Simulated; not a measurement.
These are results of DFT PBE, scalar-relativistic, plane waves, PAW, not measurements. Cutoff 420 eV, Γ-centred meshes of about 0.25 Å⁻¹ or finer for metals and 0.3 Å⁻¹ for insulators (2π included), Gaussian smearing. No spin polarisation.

These are static total energies at zero pressure.

Two relaxed structures of AsSe3:

A.

```
CELL_PARAMETERS angstrom
5.89100 0.00000 0.00000
0.00000 3.88803 0.00000
-1.23886 0.00000 10.87430
ATOMIC_POSITIONS crystal
As 0.66387 0.25000 0.62184
As 0.33613 0.75000 0.37816
Se 0.57179 0.75000 0.78553
Se 0.92693 0.75000 0.91606
Se 0.73609 0.75000 0.44956
Se 0.42821 0.25000 0.21447
Se 0.07307 0.25000 0.08394
Se 0.26391 0.25000 0.55044
```

B.

```
CELL_PARAMETERS angstrom
8.04687 0.00000 0.00000
-4.02344 6.96880 0.00000
0.00000 0.00000 4.46602
ATOMIC_POSITIONS crystal
As 0.33333 0.66667 0.60039
As 0.66667 0.33333 0.39961
Se 0.40305 0.35705 0.14019
Se 0.59695 0.64295 0.85981
Se 0.35705 0.95400 0.85981
Se 0.64295 0.04600 0.14019
Se 0.04600 0.40305 0.85981
Se 0.95400 0.59695 0.14019
```

**Question.** Which form is favoured at zero pressure, and by what margin per atom?

**Answer.** A is lower, by 20 meV/atom. A has space group P2_1/m (No. 11), 31.1 Å³/atom and no gap on its mesh; B has space group P-3 (No. 147), 31.3 Å³/atom and a gap of 0.37 eV. Counting Se atoms around As (those within 1.25 times the shortest such distance or 1.15 times the sum of covalent radii; a plus sign parts nearer from farther groups), A has As 1+4 and B has As 3. A and B both hold Se–Se pairs. Even the lower one lies +0.05 eV/atom against the reference forms of the elements (uncorrected), so neither is stable at this level. Both come from trial cells of a structure search, whose lowest cell (R-3m, 25.6 Å³/atom) lies 55 meV/atom below the lower of the two.

The k mesh leaves some 4 meV/atom of noise in the energy of each metallic cell. Weakly bound directions are ill-defined at this level, which has no dispersion term (P2_1/m, P-3), and this can change margins and order among such cells. Kohn–Sham gaps at this level usually fall short of measured ones. Small gaps are read on the mesh alone, and bands can cross between its points. With atoms moved at random, B came back. A had no clear such test and can be a saddle point. Some structure types and database cells were kept out of the candidates from the start, so a known form may be missing.

The small preference for A sets delocalised bonding against localised bonding, at almost equal volume. B is electron-precise: each As forms three bonds to Se and keeps a lone pair, while every Se binds one As and one Se. This amounts to As(III) with Se₂²⁻ pairs, and accounts for the gap.

In A, As has one short bond and four much longer contacts, which are best read as electron-rich, multicentre p bonding. The mirror plane makes these contacts equal in pairs. A Peierls-like distortion that breaks it could turn each pair into one short and one long contact, restore threefold As and perhaps open a gap. The metallic character of A is therefore probably tied to its symmetry rather than to the composition.

The ordering does not establish a general preference for metallic AsSe₃. Crystalline As₂Se₃ is a well-known compound, so decomposition into it and selenium, rather than into the elements alone, is the more relevant test of stability.

Cost: 3 of the runs behind this (PBE cell relaxation; inputs of 8 atoms) needed 2.3 to 14 min of wall time each, on one thread of Intel Xeon Platinum 8375C (Ice Lake). Launch command: `dft run input.yaml --threads 1 --pin off --max-ram 2560MiB --backend cpu --events-out ev --progress --plain --runs-dir out`. The hosts were shared, so the times are rough. The program was a development build.
